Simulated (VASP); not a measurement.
# ZnSe: forms and broadenings of the independent-particle spectrum

ZnSe, F-43m (no. 216), 2 atoms in the cell. PBE, independent-particle dielectric function; PAW potentials Se, Zn (PBE set).

## Input

INCAR.step1:
```
PREC = Accurate
ENCUT = 320
ISMEAR = 0
SIGMA = 0.02
EDIFF = 1E-8
LASPH = T
KPAR = 4
LWAVE = F
LCHARG = F
LEPSILON = T
```

INCAR.step2, as INCAR.step1 but for:
```
- LWAVE = F
- LEPSILON = T
+ LWAVE = T
+ NBANDS = 41
```

INCAR.step3:
```
PREC = Accurate
ENCUT = 320
ISMEAR = 0
SIGMA = 0.02
EDIFF = 1E-7
LASPH = T
KPAR = 4
LWAVE = F
LCHARG = F
LOPTICS = T
NBANDS = 41
NEDOS = 2000
CSHIFT = 0.1
ALGO = None
NELM = 1
ISTART = 1
```

INCAR.step4, as INCAR.step3 but for:
```
+ LNABLA = T
```

INCAR.step5, as INCAR.step4 but for:
```
- LNABLA = T
+ LPEAD = T
+ IPEAD = 2
```

INCAR.step6, as INCAR.step5 but for:
```
- IPEAD = 2
+ IPEAD = 3
```

INCAR.step7 changes the same tag again: IPEAD = 4.

INCAR.step8, as INCAR.step7 but for:
```
- CSHIFT = 0.1
- LPEAD = T
- IPEAD = 4
+ CSHIFT = 0.3
```

INCAR.step9, as INCAR.step8 but for:
```
- CSHIFT = 0.3
+ CSHIFT = 0.5
```

INCAR.step10 changes the same tag again: CSHIFT = 0.01.

INCAR.step11, as INCAR.step10 but for:
```
- ISMEAR = 0
- CSHIFT = 0.01
+ ISMEAR = -5
+ CSHIFT = 0.1
```

INCAR.step12, as INCAR.step11 but for:
```
- ISMEAR = -5
- SIGMA = 0.02
+ ISMEAR = 0
+ SIGMA = 0.2
```

INCAR.step13, as INCAR.step12 but for:
```
- SIGMA = 0.2
+ SIGMA = 0.02
+ OMEGAMAX = 12
```

INCAR.step14, as INCAR.step13 but for:
```
- OMEGAMAX = 12
+ OMEGAMAX = 60
```

KPOINTS:
```
k-points
0
Gamma
  12 12 12
```

POSCAR:
```
ZnSe
1.0
    0.0000000000      2.8338000000      2.8338000000
    2.8338000000      0.0000000000      2.8338000000
    2.8338000000      2.8338000000      0.0000000000
Se Zn
1 1
Direct
    0.7500000000      0.7500000000      0.7500000000
    0.0000000000      0.0000000000      0.0000000000
```

Commands (each step's output is kept before the next begins):
```
cat potpaw_PBE.64/Se/POTCAR potpaw_PBE.64/Zn/POTCAR > POTCAR
cp INCAR.step1 INCAR
mpirun -np 4 vasp_std > vasp.out
rm WAVECAR CHG
cp INCAR.step2 INCAR
mpirun -np 4 vasp_std > vasp.out
cp INCAR.step3 INCAR
mpirun -np 4 vasp_std > vasp.out
cp INCAR.step4 INCAR
mpirun -np 4 vasp_std > vasp.out
cp INCAR.step5 INCAR
mpirun -np 4 vasp_std > vasp.out
cp INCAR.step6 INCAR
mpirun -np 4 vasp_std > vasp.out
cp INCAR.step7 INCAR
mpirun -np 4 vasp_std > vasp.out
cp INCAR.step8 INCAR
mpirun -np 4 vasp_std > vasp.out
cp INCAR.step9 INCAR
mpirun -np 4 vasp_std > vasp.out
cp INCAR.step10 INCAR
mpirun -np 4 vasp_std > vasp.out
cp INCAR.step11 INCAR
mpirun -np 4 vasp_std > vasp.out
cp INCAR.step12 INCAR
mpirun -np 4 vasp_std > vasp.out
cp INCAR.step13 INCAR
mpirun -np 4 vasp_std > vasp.out
cp INCAR.step14 INCAR
mpirun -np 4 vasp_std > vasp.out
```

## Result

- Direct gap on the mesh (eV): 1.29
- Gap on the mesh (eV): 1.29
- Bands: 41

One ground state, settings moved in the last step alone:

| Settings | ε at zero frequency | Mean energy of the absorption, weighted by Im ε (eV) | Time (s) |
|---|---|---|---|
| longitudinal form, CSHIFT 0.1 | 7.68 | 6.09 | 3 |
| transversal form (LNABLA) | 7.78 | 6.09 | 3 |
| finite differences (LPEAD), order 2 | 7.53 | 6.13 | 5 |
| finite differences (LPEAD), order 3 | 7.56 | 6.12 | 5 |
| finite differences (LPEAD), order 4 | 7.57 | 6.11 | 5 |
| CSHIFT 0.3 | 7.64 | 6.11 | 3 |
| CSHIFT 0.5 | 7.57 | 6.13 | 3 |
| tetrahedron method | 7.46 | 6.17 | 3 |
| SIGMA 0.2 | 7.69 | 6.09 | 3 |
| OMEGAMAX 12, which cuts the spectrum short | 7.42 | 6.08 | 3 |
| OMEGAMAX 60 | 7.68 | 6.10 | 3 |

The mean energy covers the spectrum up to 12 eV.

On the same mesh, density-functional perturbation theory with local fields gives ε = 7.32.

VASP 6.6.1 took 119 s on 4 cores (Intel Xeon Platinum 8559C (Emerald Rapids)), a shared host.
